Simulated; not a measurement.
**17O fingerprints of the forms of LiNbO3**

Computed with an electronic-structure code: DFT, r2SCAN, plane waves and PAW, scalar-relativistic, 500 eV cutoff. Q(17O) = -25.58 mb, I = 5/2. The cells come from the COD, with the atoms relaxed (PBE, cell held). Calculated pressures reach 5 GPa in size and forces 0.3 eV/Å in them. Spin–orbit coupling is left out.

(1) A calculated 17O parameter set reads: |C_Q| = 0.618 MHz, η = 0.45. Which structure does it belong to?
A.
LiNbO3
Space group R-3:H (No. 148); a = 5.2120, c = 14.3560 Å, γ = 120.00°.

```
site  Wyckoff  site symmetry       x       y       z
  Li       6c             3.  0.0000  0.0000  0.6435
  Nb       6c             3.  0.0000  0.0000  0.8560
   O      18f              1  0.3615  0.9841  0.4223
```
B.
LiNbO3
Space group R-3c:H (No. 167); a = 5.1378, c = 13.4987 Å, γ = 120.00°.

```csv
site,Wyckoff,site symmetry,x,y,z
Li,6a,32,0.0000,0.0000,0.2500
Nb,6b,-3.,0.0000,0.0000,0.0000
O,18e,.2,0.0382,0.3333,0.0833
```

## Answers

(1) B. LiNbO3 in R-3c gives |C_Q| = 0.618 MHz, η = 0.45; there O has 1 Li at 1.91 Å, 2 Nb at 1.98 Å; also 2 Li at 2.77 Å. LiNbO3 in R-3 gives |C_Q| = 1.13 MHz, η = 0.71; there O has 2 Nb at 1.89–2.14 Å, 2 Li at 2.15–2.26 Å.

Time and hardware: of two timed runs behind this (inputs of 10 atoms), the shorter took 9 s of wall time and the longer 9.2 s, on 4 threads of Arm Neoverse V1 or Intel Xeon Platinum 8488C (Sapphire Rapids). The hosts were shared, so the times are rough. The program was a development build.
